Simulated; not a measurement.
input.yaml

```yaml
crystal:
  lattice:
    - [2.6753650607, 0.0, 0.0]
    - [-1.3376825303, 2.3169341069, 0.0]
    - [0.0, 0.0, 8.8870317714]
  atoms:
    - { symbol: Si, position: [0.0, 1.0, 0.0] }
    - { symbol: Si, position: [0.0, 1.0, 0.5] }
    - { symbol: Si, position: [0.3333333333, 0.6666666667, 0.25] }
    - { symbol: Si, position: [0.6666666667, 0.3333333333, 0.75] }
hamiltonian:
  xc: r2scan
  pseudopotentials:
    kind: paw
    paw:
      Si: "pseudopotentials/Si.paw"
basis:
  ecutwfc: 500
  fft_grid_basis: typed
kpoints:
  mp_grid: { grid: [15, 15, 4], shift: [0, 0, 0] }
magnetization:
  spin_polarized: false
scf:
  occupations: { method: fermi_dirac, width: 0.1 }
  lower_state_search: "off"
output:
  stress: true
```

and its output:

```
Engine: dft, x86_64-unknown-linux-gnu
Pseudopotentials: kind: paw
Pseudopotential: Si, paw, valence charge 4, recommended cutoff 500 eV (meta_gga) 
Functional definition: r2SCAN
  parameter k0 = 0.174
  parameter k1 = 0.065
  parameter a1 = 4.9479
  exchange = r2scan_x(k0 = k0, k1 = k1, a1 = a1)
  correlation = r2scan_c
Crystal: 4 atoms, lattice volume = 55.088 Å³
Basis set: ecut = 500 eV, 1389 PW (Γ), exchange–correlation on 80×80×288 points (64 copies of the dense FFT grid, shifted against one another)
Bands: 12, of which v1, the nominal top of the filled ones, is band 8 counted from 1 (7 counted from 0)
Symmetry: 24 space group operations
Space group: P63/mmc (ITA 194), of the structure as read, at distance tolerance 3.8e-5 Å
k-points: 81 of 900
Non-local potential: Si, projectors of the file, l = 0: 2, l = 1: 2, l = 2: 2
PAW form: soft (Blöchl's): semilocal exchange-correlation on the pseudo side does not see the compensation charge
PAW frozen core: Si, regenerated for the run's functional (the file was generated under x = pbe(κ = 0.804, μ = 0.2195149727645171), c = pbe(β = 0.06672455060314922))
PAW one-centre angular grid: Si, 302 points (default); XC on 160 Gauss nodes
Initial density: superposition of atomic densities (neutral atoms: chi_scale 0, normalization atom), corrected by the library's trained network
Initial wavefunctions: pseudopotential atomic-orbital guess
Functional: x = r2scan, c = r2scan; τ floored in thin density (d = 2e-4 eV/Å³)
SCF iter   1: F=-2553.405728 eV  HF=-2553.372807 eV  |F-HF|=3.29e-2  |Δ(HF+E_count)|=         —  Δρ=6.99e-3  dr2=2.49e-2  dr2_τ=1.89e-2  ethr=1.77e-3  ⟨swp⟩=6.0  Hψ=15487  notcnv=0  defer=3
automatic band count: the SCF goes on with 16 bands, as 12 were too few: the levels above may hold too much charge
SCF iter   2: F=-2553.408914 eV  HF=-2553.412054 eV  |F-HF|=3.14e-3  |Δ(HF+E_count)|=   3.92e-2  Δρ=5.23e-3  dr2=1.39e-2  dr2_τ=1.79e-5  ethr=1.56e-4  ⟨swp⟩=2.4  Hψ=3406  notcnv=0  defer=126
SCF iter   3: F=-2553.409095 eV  HF=-2553.408968 eV  |F-HF|=1.27e-4  |Δ(HF+E_count)|=   3.09e-3  Δρ=5.59e-4  dr2=2.73e-4  dr2_τ=8.76e-6  ethr=8.71e-5  ⟨swp⟩=2.0  Hψ=2120  notcnv=0  defer=126
SCF iter   4: F=-2553.409222 eV  HF=-2553.409186 eV  |F-HF|=3.55e-5  |Δ(HF+E_count)|=   2.19e-4  Δρ=4.34e-4  dr2=1.42e-4  dr2_τ=1.43e-6  ethr=1.71e-6  ⟨swp⟩=2.0  Hψ=2150  notcnv=0  defer=126
SCF iter   5: F=-2553.409291 eV  HF=-2553.409250 eV  |F-HF|=4.09e-5  |Δ(HF+E_count)|=   6.40e-5  Δρ=2.07e-4  dr2=1.73e-5  dr2_τ=1.36e-7  ethr=8.89e-7  ⟨swp⟩=2.6  Hψ=2094  notcnv=0  defer=126
SCF iter   6: F=-2553.409307 eV  HF=-2553.409305 eV  |F-HF|=1.18e-6  |Δ(HF+E_count)|=   5.52e-5  Δρ=3.49e-5  dr2=4.55e-7  dr2_τ=2.50e-9  ethr=1.08e-7  ⟨swp⟩=2.0  Hψ=1841  notcnv=0  defer=126
SCF iter   7: F=-2553.409307 eV  HF=-2553.409307 eV  |F-HF|=4.41e-8  |Δ(HF+E_count)|=   1.56e-6  Δρ=5.77e-6  dr2=1.25e-8  dr2_τ=1.04e-10  ethr=6.25e-10  ⟨swp⟩=4.9  Hψ=3817  notcnv=0
SCF 1 converged in 7 iterations: F = -2553.409307 eV  dr2 = 1.25e-8
SCF converged after 7 iterations
Free energy (F): -2553.409307 eV
Harris-Foulkes:  -2553.409307 eV  (|F-HF|=4.41e-8)
Internal energy: -2553.353775 eV  (E = F + TS)
E sigma→0 (E₀):  -2553.381541 eV
Entropy (-TS):   -0.055532 eV (-13.883 meV/atom)
Fermi energy:    11.473713 eV
--- Per-component energies (eV) ---
  E_band       = 83.520361
  E_kinetic    = 168.058401
  E_local      = 22.108536  (includes V_loc(G=0)·N_el)
  E_nonlocal   = 96.310937
  E_hartree    = 1.286253
  E_xc         = -209.947757
  E_vxc        = -206.950043  (∫ρ·V_xc dr)
  E_paw        = -2075.660825  (= ΣΔE_a)
  E_vpaw       = -7.771401  (= ΣTr[D̂ρ^β])
  E_aug_tail   = 0.000021  (compensation charges beyond the density's cutoff)
  E_vtau       = 9.191180  (kinetic-family band-sum trace: ∫τ·v_τ [+ j·A + Jᵃ·Aᵃ] dr)
  E_ewald      = -555.203609
  E_core_change = -0.305732  (= ΣΔE_core)
  E_smearing   = -0.055532  (= −TS)
  E_closure    = 0.000000  (closes the sum)
  Σ components = -2553.409307   (vs F -2553.409307, Δ=0.00e0)
--- Stress (GPa, compression-positive) ---
       -1.246584      -0.000000       0.000000
        0.000000      -1.246584       0.000000
        0.000000       0.000000       1.948428
  P = ⅓ Tr σ = -0.1816 GPa (-1.816 kbar)
```

Launched by

```sh
dft run input.yaml --threads 1 --pin off --max-ram 3584MiB --backend cpu --events-out ev --progress --plain --runs-dir out
```

On 1 thread of Intel(R) Xeon(R) Platinum 8259CL CPU @ 2.50GHz (Skylake/Cascade Lake) (shared host) this took about 13 s of wall time and 13 s of CPU time.
